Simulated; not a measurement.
# NiCl2 (element-swapped structure): how the settings move a single-point run

How sensitive is a single-point run of NiCl2 (element-swapped structure) to its settings? A reference run comes first, then four runs with altered input.

Computed with an electronic-structure code (reference: DFT PBE, plane waves, PAW, scalar-relativistic, collinear spin, unless a step's input says otherwise).

## Step 1: The structure to begin with

The structure is tetragonal, space group P4_2/mnm (No. 136). The conventional cell has a = 5.725 Å, b = 5.725 Å, c = 3.763 Å, α = 90.00°, β = 90.00°, γ = 90.00°. Ni (site symmetry mmm) has 6 Cl at 2.46 Å as nearest neighbours. Cl (site symmetry m2m) has 3 Ni at 2.46 Å as nearest neighbours.

As a file:

```
CELL_PARAMETERS angstrom
5.72479 0.00000 0.00000
0.00000 5.72479 0.00000
0.00000 0.00000 3.76320
ATOMIC_POSITIONS crystal
Ni 0.00000 0.00000 0.00000
Ni 0.50000 0.50000 0.50000
Cl 0.30400 0.30400 0.00000
Cl 0.69600 0.69600 0.00000
Cl 0.80400 0.19600 0.50000
Cl 0.19600 0.80400 0.50000
```

## Step 2: The reference run

Contents of input.yaml:

```yaml
crystal:
  lattice:
    - [5.72479483, 0.0, 0.0]
    - [0.0, 5.72479483, 0.0]
    - [0.0, 0.0, 3.76320348]
  atoms:
    - { symbol: Ni, position: [0.0, 0.0, 0.0], spin: 1.4 }
    - { symbol: Ni, position: [0.5, 0.5, 0.5], spin: -1.4 }
    - { symbol: Cl, position: [0.304, 0.304, 0.0] }
    - { symbol: Cl, position: [0.696, 0.696, 0.0] }
    - { symbol: Cl, position: [0.804, 0.196, 0.5] }
    - { symbol: Cl, position: [0.196, 0.804, 0.5] }
kpoints:
  mp_grid: { grid: [3, 3, 5], shift: [0, 0, 0] }
magnetization:
  spin_polarized: true
scf:
  occupations: { method: fermi_dirac, width: 0.0714 }
hamiltonian:
  pseudopotentials: { kind: paw }
  xc: pbe
basis:
  ecutwfc: 420
output:
  forces: true
  stress: true
  eigenvalues: true
  write_density: true
  write_potential: true
  elf: true
  volumetric_format: npy
```

On the command line:

```sh
> dft run input.yaml --threads 1 --pin off --max-ram 2560MiB --backend cpu --events-out ev --progress --plain --runs-dir out
```

The program printed, shortened:

```text
Warning: RAYON_NUM_THREADS=1 ignored (pool sized by the plan → 1); use --threads N
[...]
Pseudopotentials: kind: paw
Pseudopotential: Ni, paw, valence charge 18, recommended cutoff 420 eV (normal), Ni.paw
Pseudopotential: Cl, paw, valence charge 7, recommended cutoff 420 eV (normal), Cl.paw
Functional definition: PBE
[...]
Crystal: 6 atoms, lattice volume = 123.333 Å³
Basis set: ecut = 420 eV, 2433 PW (Γ), exchange–correlation on 80×80×54 points (8 copies of the dense FFT grid, shifted against one another)
Bands: 41, of which v1, the nominal top of the filled ones, is band 32 counted from 1 (31 counted from 0)
Symmetry: 8 space group operations
Space group: Cmmm (ITA 65), of the structure as read, at distance tolerance 5.0e-5 Å
Magnetic group: BNS 136.498 (UNI 1158), of the structure as read, at distance tolerance 5.0e-5 Å
k-points: 12 of 45
[...]
Starting moments: Σ|m| = 2.8 μB on 2 of 6 sites
Starting magnetic order: altermagnet, d-wave, planar spin-momentum locking; spin-degenerate planes through Γ normal to [0 1 0], [1 0 0] of the run's lattice
[...]
SCF iter   1: F=—  HF=-16002.903486 eV  |F-HF|=—  |Δ(HF+E_count)|=         —  Δρ=1.49e-1 (↑1.49e-1 ↓1.49e-1)  dr2=7.07e1  dr2_m=6.51e0  M=-0.000 μB ∫|m|=0.259 μB  β_m=0.30  ethr=3.10e-3  ⟨swp⟩=6.4  Hψ=3978  notcnv=0  defer=8
[...]
spin=Collinear: Kerker preconditioning applied to the charge; magnetization (m = ρ↑ − ρ↓) channel mixes plain (no charge-response kernel on spin).
[...]
SCF iter  14: F=-16000.683956 eV  HF=-16000.683956 eV  |F-HF|=1.04e-8  |Δ(HF+E_count)|=   4.14e-9  Δρ=1.90e-6 (↑1.50e-6 ↓1.90e-6)  dr2=1.16e-8  dr2_m=1.92e-10  M=-0.000 μB ∫|m|=3.343 μB  ethr=1.56e-10  ⟨swp⟩=13.6  Hψ=6642  notcnv=0
[...]
SCF converged after 14 iterations
Magnetization: -0.0000 μB (32.0000 up, 32.0000 down)
Absolute magnetization: 3.3424 μB (∫|ρ↑−ρ↓|, with the PAW one-centre terms)
Spin contamination: 1.7205 ħ² per cell (⟨S²⟩ above its minimum at these occupations)
Per-site moments (μB) at R_I (Å): [(1.403711410566326, 1.015248744294828), (-1.4037276391702498, 1.0152487442948281), (-0.05599845243871074, 1.015248744294828), (-0.05599845243871063, 1.0152487442948281), (0.05600518600022389, 1.0152487442948281), (0.05600518600022383, 1.0152487442948281)]
Free energy (F): -16000.683956 eV
[...]
E sigma→0 (E₀):  -16000.683335 eV
Entropy (-TS):   -0.001242 eV (-0.207 meV/atom)
Fermi energy:    5.219371 eV
[...]
--- Forces (eV/Å), atoms counted from 1 ---
  atom   1  Ni    -0.00000000    -0.00000000     0.00000000
  atom   2  Ni     0.00000000     0.00000000     0.00000000
  atom   3  Cl     0.09095107     0.09095107     0.00000000
  atom   4  Cl    -0.09095107    -0.09095107     0.00000000
  atom   5  Cl     0.09093152    -0.09093152     0.00000000
  atom   6  Cl    -0.09093152     0.09093152     0.00000000
[...]
--- Stress (GPa, compression-positive) ---
       -2.874778      -0.000003       0.000000
       -0.000003      -2.874778       0.000000
        0.000000       0.000000      -6.175839
  P = ⅓ Tr σ = -3.9751 GPa (-39.751 kbar)
--- Band table (eV; the first three rows and the last of 24) ---
[...]
```

Wall time 7 s (1 thread of Intel Xeon 6975P-C (Granite Rapids), shared host); peak memory 0.47 GiB.

## Step 3: Changed: occupations.method methfessel_paxton, occupations.width 0.15

input.yaml: that of step 2 with these lines changed.

```diff
@@ -17,3 +17,3 @@
 scf:
-  occupations: { method: fermi_dirac, width: 0.0714 }
+  occupations: { method: methfessel_paxton, width: 0.15 }
 hamiltonian:
@@ -27,5 +27 @@
   eigenvalues: true
-  write_density: true
-  write_potential: true
-  elf: true
-  volumetric_format: npy
```

On the command line:

```sh
> dft run input.yaml --threads 1 --pin off --max-ram 2560MiB --backend cpu --events-out ev --progress --plain --runs-dir out
```

The program printed, shortened:

```text
Warning: RAYON_NUM_THREADS=1 ignored (pool sized by the plan → 1); use --threads N
[...]
[... 4 set-up lines as earlier in the session ...]
[...]
Crystal: 6 atoms, lattice volume = 123.333 Å³
Basis set: ecut = 420 eV, 2433 PW (Γ), exchange–correlation on 80×80×54 points (8 copies of the dense FFT grid, shifted against one another)
Bands: 41, of which v1, the nominal top of the filled ones, is band 32 counted from 1 (31 counted from 0)
[... 2 set-up lines as earlier in the session ...]
Magnetic group: BNS 136.498 (UNI 1158), of the structure as read, at distance tolerance 5.0e-5 Å
k-points: 12 of 45
[...]
Starting moments: Σ|m| = 2.8 μB on 2 of 6 sites
[...]
Free energy (F): -16000.683783 eV
[...]
E sigma→0 (E₀):  -16000.683809 eV
Entropy (-TS):   0.000103 eV (0.017 meV/atom)
Fermi energy:    5.227525 eV
Step filling:    the computed levels leave a gap of 0.7782 eV = 5.2 smearing widths at the electron count; against every level under it full and every level over it empty, smearing changes F+E_penalty+E_count by +6.96e-3 meV and its σ→0 estimate by -0.019 meV
[...]
--- Forces (eV/Å), atoms counted from 1 ---
  atom   1  Ni    -0.00000000    -0.00000000     0.00000000
  atom   2  Ni     0.00000000     0.00000000     0.00000000
  atom   3  Cl     0.09069930     0.09069930     0.00000000
  atom   4  Cl    -0.09069930    -0.09069930     0.00000000
  atom   5  Cl     0.09070526    -0.09070526     0.00000000
  atom   6  Cl    -0.09070526     0.09070526     0.00000000
[...]
--- Stress (GPa, compression-positive) ---
       -2.875305      -0.000004       0.000000
       -0.000004      -2.875305       0.000000
        0.000000       0.000000      -6.172820
  P = ⅓ Tr σ = -3.9745 GPa (-39.745 kbar)
--- Band table (eV; the first three rows and the last of 24) ---
[...]
```

Run time: 6.6 s. Hardware: 1 thread of Intel Xeon 6975P-C (Granite Rapids), shared host; peak memory 0.48 GiB.

Changing the smearing leaves the energy as it was (-0.1 meV/atom).

## Step 4: Changing settings: lower_state_search off

input.yaml: that of step 2 with these lines changed.

```diff
@@ -18,2 +18,3 @@
   occupations: { method: fermi_dirac, width: 0.0714 }
+  lower_state_search: "off"
 hamiltonian:
```

On the command line:

```sh
> dft run input.yaml --threads 1 --pin off --max-ram 2560MiB --backend cpu --events-out ev --progress --plain --runs-dir out
```

The program printed, shortened:

```text
Warning: RAYON_NUM_THREADS=1 ignored (pool sized by the plan → 1); use --threads N
[...]
[... 4 set-up lines as earlier in the session ...]
[...]
Crystal: 6 atoms, lattice volume = 123.333 Å³
Basis set: ecut = 420 eV, 2433 PW (Γ), exchange–correlation on 80×80×54 points (8 copies of the dense FFT grid, shifted against one another)
Bands: 41, of which v1, the nominal top of the filled ones, is band 32 counted from 1 (31 counted from 0)
[... 2 set-up lines as earlier in the session ...]
Magnetic group: BNS 136.498 (UNI 1158), of the structure as read, at distance tolerance 5.0e-5 Å
k-points: 12 of 45
[...]
Starting moments: Σ|m| = 2.8 μB on 2 of 6 sites
[...]
Free energy (F): -16000.683956 eV
[...]
E sigma→0 (E₀):  -16000.683335 eV
Entropy (-TS):   -0.001242 eV (-0.207 meV/atom)
Fermi energy:    5.219403 eV
[...]
--- Forces (eV/Å), atoms counted from 1 ---
  atom   1  Ni    -0.00000000    -0.00000000     0.00000000
  atom   2  Ni     0.00000000     0.00000000     0.00000000
  atom   3  Cl     0.09093780     0.09093780     0.00000000
  atom   4  Cl    -0.09093780    -0.09093780     0.00000000
  atom   5  Cl     0.09094943    -0.09094943     0.00000000
  atom   6  Cl    -0.09094943     0.09094943     0.00000000
[...]
--- Stress (GPa, compression-positive) ---
       -2.874914       0.000008       0.000000
        0.000008      -2.874914       0.000000
        0.000000       0.000000      -6.176009
  P = ⅓ Tr σ = -3.9753 GPa (-39.753 kbar)
--- Band table (eV; the first three rows and the last of 24) ---
[...]
```

Run time: 7.5 s. Hardware: 1 thread of Intel Xeon 6975P-C (Granite Rapids), shared host; peak memory 0.45 GiB.

The changed input (search for lower states) leaves the energy the same to the digits printed. Cost: 17 SCF cycles against 14.

## Step 5: Changing settings: occupations.method tetrahedron_uncorrected, xc r2scan, ecutrho_ratio 12, width left out

input.yaml: that of step 2 with these lines changed.

```diff
@@ -17,8 +17,9 @@
 scf:
-  occupations: { method: fermi_dirac, width: 0.0714 }
+  occupations: { method: tetrahedron_uncorrected }
 hamiltonian:
   pseudopotentials: { kind: paw }
-  xc: pbe
+  xc: r2scan
 basis:
   ecutwfc: 420
+  ecutrho_ratio: 12
 output:
@@ -27,5 +28 @@
   eigenvalues: true
-  write_density: true
-  write_potential: true
-  elf: true
-  volumetric_format: npy
```

On the command line:

```sh
> dft run input.yaml --threads 1 --pin off --max-ram 2560MiB --backend cpu --events-out ev --progress --plain --runs-dir out
```

The program printed, shortened:

```text
Warning: basis.ecutwfc = 420 eV is below the records' recommended 500 eV, and the density's cutoff is lower with it unless basis.ecutrho_ratio is high enough to keep the records' density cutoff: compare with a run at a higher cutoff
Warning: RAYON_NUM_THREADS=1 ignored (pool sized by the plan → 1); use --threads N
band count auto-derived: 43 (N_el = 64.0; filled up to band 32; 41 by the electrons, moments and atoms)
[...]
[... 1 set-up line as earlier in the session ...]
Pseudopotential: Ni, paw, valence charge 18, recommended cutoff 500 eV (meta_gga), Ni.paw
Pseudopotential: Cl, paw, valence charge 7, recommended cutoff 500 eV (meta_gga), Cl.paw
Functional definition: r2SCAN
[...]
Crystal: 6 atoms, lattice volume = 123.333 Å³
Basis set: ecut = 420 eV, 2433 PW (Γ), exchange–correlation on 288×288×180 points (64 copies of the dense FFT grid, shifted against one another)
Bands: 43, of which v1, the nominal top of the filled ones, is band 32 counted from 1 (31 counted from 0)
[... 1 set-up line as earlier in the session ...]
[...]
Absolute magnetization: 3.7145 μB (∫|ρ↑−ρ↓|, with the PAW one-centre terms)
Spin contamination: 1.9159 ħ² per cell (⟨S²⟩ above its minimum at these occupations)
Per-site moments (μB) at R_I (Å): [(1.6055096722679534, 1.015248744294828), (-1.6055097422765885, 1.0152487442948281), (-0.04483079540692004, 1.015248744294828), (-0.04483079540692, 1.0152487442948281), (0.044830862364446056, 1.0152487442948281), (0.0448308623644461, 1.0152487442948281)]
Free energy (F): -16030.469109 eV
[...]
E sigma→0 (E₀):  -16030.469109 eV
Fermi energy:    4.138833 eV
[...]
--- Forces (eV/Å), atoms counted from 1 ---
  atom   1  Ni    -0.00000000    -0.00000000     0.00000000
  atom   2  Ni     0.00000000     0.00000000     0.00000000
  atom   3  Cl     0.06492186     0.06492186     0.00000000
  atom   4  Cl    -0.06492186    -0.06492186     0.00000000
  atom   5  Cl     0.06492186    -0.06492186     0.00000000
  atom   6  Cl    -0.06492186     0.06492186     0.00000000
[...]
--- Stress (GPa, compression-positive) ---
       -3.360189      -0.000000       0.000000
       -0.000000      -3.360189       0.000000
        0.000000       0.000000      -7.035642
  P = ⅓ Tr σ = -4.5853 GPa (-45.853 kbar)
--- Band table (eV; the first three rows and the last of 24) ---
[...]
```

Run time: 31 s. Hardware: 1 thread of Intel Xeon 6975P-C (Granite Rapids), shared host; peak memory 1.6 GiB.

Total energies don't compare across a change of functional; the pressure goes from -4.0 to -4.6 GPa, the absolute moment goes from 3.34 to 3.71 μB and the largest force goes from 0.13 to 0.09 eV/Å. The smearing and numerical grids changed too. The cutoff is under what these potentials recommend, as the log warns, so basis error is mixed in.

## Step 6: The same system, input altered

input.yaml: that of step 2 with these lines changed.

```diff
@@ -13,3 +13,3 @@
 kpoints:
-  mp_grid: { grid: [3, 3, 5], shift: [0, 0, 0] }
+  mp_grid: { grid: [3, 3, 5], shift: [0, 0, 0], kspacing: 0.3 }
 magnetization:
@@ -18,2 +18,3 @@
   occupations: { method: fermi_dirac, width: 0.0714 }
+  max_iter: 75
 hamiltonian:
@@ -27,5 +28 @@
   eigenvalues: true
-  write_density: true
-  write_potential: true
-  elf: true
-  volumetric_format: npy
```

On the command line:

```sh
> dft run input.yaml --threads 1 --pin off --max-ram 2560MiB --backend cpu --events-out ev --progress --plain --runs-dir out
```

The program printed:

```text
Error: invalid value for `kpoints.mp_grid.kspacing`: mutually exclusive with `grid` — set one or the other
```

Run time: 0.05 s. Hardware: 1 thread of Intel Xeon 6975P-C (Granite Rapids), shared host; peak memory 0.11 GiB.

## Step 7: Reading the log

The program refused the input before any cycle. Its message: «invalid value for `kpoints.mp_grid.kspacing`: mutually exclusive with `grid` — set one or the other»

Look at the input: kpoints.mp_grid.kspacing is 0.3. No mesh follows from the k-point block as it stands.

Fix: delete kpoints.mp_grid.kspacing.

## Step 8: Side by side

| run | ending | energy change | pressure (GPa) | abs. moment (μB) | force (eV/Å) | cycles | time |
| --- | --- | --- | --- | --- | --- | --- | --- |
| reference | converged | 0 | -4.0 | 3.34 | 0.13 | 14 | 7 s |
| 1: occupations.method methfessel_paxton, occupations.width 0.15 | converged | -0.1 meV/atom (σ→0) | -4.0 | 3.34 | 0.13 | 15 | 6.6 s |
| 2: lower_state_search off | converged | 0.0 meV/atom | -4.0 | 3.34 | 0.13 | 17 | 7.5 s |
| 3: occupations.method tetrahedron_uncorrected, xc r2scan, ecutrho_ratio 12, width left out | converged | not comparable | -4.6 | 3.71 | 0.09 | 21 | 31 s |
| 4: kspacing 0.3 | refused | - | - | - | - | - | 0.05 s |

Times don't compare one to one where runs were asked for different outputs or read a saved state (see the inputs); cycles may leave out searches for a lower state.

Residual by cycle in the longest SCF loop of each run; runs are numbered as in the table. The quantity is the density residual dr2, in eV.

```
cycle  reference    run 1   run 2    run 3
    1       70.7     70.6     123      123
    3          2     1.97    2.78     1.06
    5      0.142    0.143   0.645     0.31
    6    0.00715  0.00694    1.09   0.0128
    8    0.00207  0.00237  0.0186  0.00632
   10     5.4e-6   4.8e-6  0.0282   8.2e-4
   12     1.1e-7   8.9e-6  2.5e-4  0.00121
   14     1.2e-8   1.5e-6  7.2e-6  0.00186
   16          -        -  4.8e-7   2.1e-4
   17          -        -  2.4e-8   2.8e-6
   19          -        -       -   9.1e-6
   21          -        -       -   4.0e-8
```

**Reading.** Run 3 ran under the cutoff that the potentials recommend, as the log warns, so basis error is mixed into its values. 1 of the 4 altered inputs did not end normally.

Caveats on the reference run: its magnetic state comes from one start and may not be the lowest; the structure is made up and not relaxed.
